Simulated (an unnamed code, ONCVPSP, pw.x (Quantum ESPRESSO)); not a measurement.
# What a changed setting does to a pw.x run (fcc Li)

Potential: optimised norm-conserving Vanderbilt (ONCV), ONCVPSP 4.0.1.1 (patched build), LDA (Perdew-Wang 92); core [He], reference 2s1; waves: 2s: rc 3.20 bohr, ncon 3, nbas 7, qcut 2.1 1/bohr, 3 projectors, debl 1.2 Ha; p scattering state at 0.29 Ha: rc 3.00 bohr, ncon 4, nbas 7, qcut 3.1 1/bohr, 1 projector; d scattering state at 0.14 Ha: rc 2.95 bohr, ncon 3, nbas 7, qcut 2.9 1/bohr, 3 projectors, debl 2.6 Ha; local part: polynomial inside 2.65 bohr (lpopt 5, dvloc0 1 Ha); core correction: Teter function, parameters optimised by the program. In the p channel the program set the typed energies aside and used 0.050 Ha.

The reference run (k-mesh 13³, cutoffs 50/200 Ry, Fermi–Dirac 0.01 Ry, mixing_beta 0.4, conv_thr 1e-9, no spin) gives 0.05 GPa at 19.064 Å³/atom, where all-electron LAPW gives -0.04 GPa. This run, with its own iteration cap, changes tot_charge to -2, a wrong or extreme entry chosen on purpose.

```
&control
  calculation='scf', prefix='x', pseudo_dir='./', outdir='./tmp', tstress=.true., disk_io='none'
/
&system
  ibrav=0, nat=1, ntyp=1, ecutwfc=50, ecutrho=200, nbnd=7,
  occupations='smearing', smearing='fd', degauss=0.01, tot_charge=-2
/
&electrons
  conv_thr=1e-09, mixing_beta=0.4, electron_maxstep=70
/
ATOMIC_SPECIES
Li 1.0 Li.UPF
CELL_PARAMETERS angstrom
  0.00000000 2.12028713 2.12028713
  2.12028713 0.00000000 2.12028713
  2.12028713 2.12028713 0.00000000
ATOMIC_POSITIONS crystal
Li 0.0000 0.0000 0.0000
K_POINTS automatic
13 13 13 0 0 0
```

```bash
pw.x < Li.scf.in > Li.scf.out
```

Question: How does the run end?

Answer: It converges in 6 iterations; the free energy moves by +3.52 eV/atom and the pressure by +67.05 GPa. The cell is charged against a uniform background, so energy and pressure depend on the zero of the potential and are not those of the crystal.

```
Message from routine setup:
     using ibrav=0 with symmetry is DISCOURAGED, use correct ibrav instead
     lattice parameter (alat)  =       5.6664  a.u.
     unit-cell volume          =     128.6502 (a.u.)^3
     number of electrons       =         3.00
     number of Kohn-Sham states=            7
     kinetic-energy cutoff     =      50.0000  Ry
     charge density cutoff     =     200.0000  Ry
     scf convergence threshold =      1.0E-09
     Exchange-correlation= SLA  PW   NOGX NOGC
     number of k points=    84  Fermi-Dirac smearing, width (Ry)=  0.0100
     iteration #  1     ecut=    50.00 Ry     beta= 0.40
     total energy              =      -0.32703438 Ry
     estimated scf accuracy    <       0.00168056 Ry
     iteration #  2     ecut=    50.00 Ry     beta= 0.40
     total energy              =      -0.32707826 Ry
     estimated scf accuracy    <       0.00056875 Ry
     iteration #  3     ecut=    50.00 Ry     beta= 0.40
     total energy              =      -0.32708594 Ry
     estimated scf accuracy    <       0.00000065 Ry
     iteration #  4     ecut=    50.00 Ry     beta= 0.40
     total energy              =      -0.32708602 Ry
     estimated scf accuracy    <       0.00000002 Ry
     iteration #  5     ecut=    50.00 Ry     beta= 0.40
     total energy              =      -0.32708602 Ry
     estimated scf accuracy    <          5.8E-09 Ry
     iteration #  6     ecut=    50.00 Ry     beta= 0.40
     the Fermi energy is     3.1654 ev
!    total energy              =      -0.32708602 Ry
     estimated scf accuracy    <          6.1E-11 Ry
     smearing contrib. (-TS)   =      -0.00200800 Ry
     The total energy is F=E-TS. E is the sum of the following terms:
     one-electron contribution =       1.87080772 Ry
     hartree contribution      =       0.00382556 Ry
     xc contribution           =      -1.62757074 Ry
     ewald contribution        =      -0.57214056 Ry
     convergence has been achieved in   6 iterations
          total   stress  (Ry/bohr**3)                   (kbar)     P=      671.00
     Message from routine punch:
     Nothing written, as per user request (disk_io='none')
```

The run took about 8 s on one core of a shared host (Neoverse-N1, 64 threads, 124 GiB, load 57).

The version of Quantum ESPRESSO was 7.5.
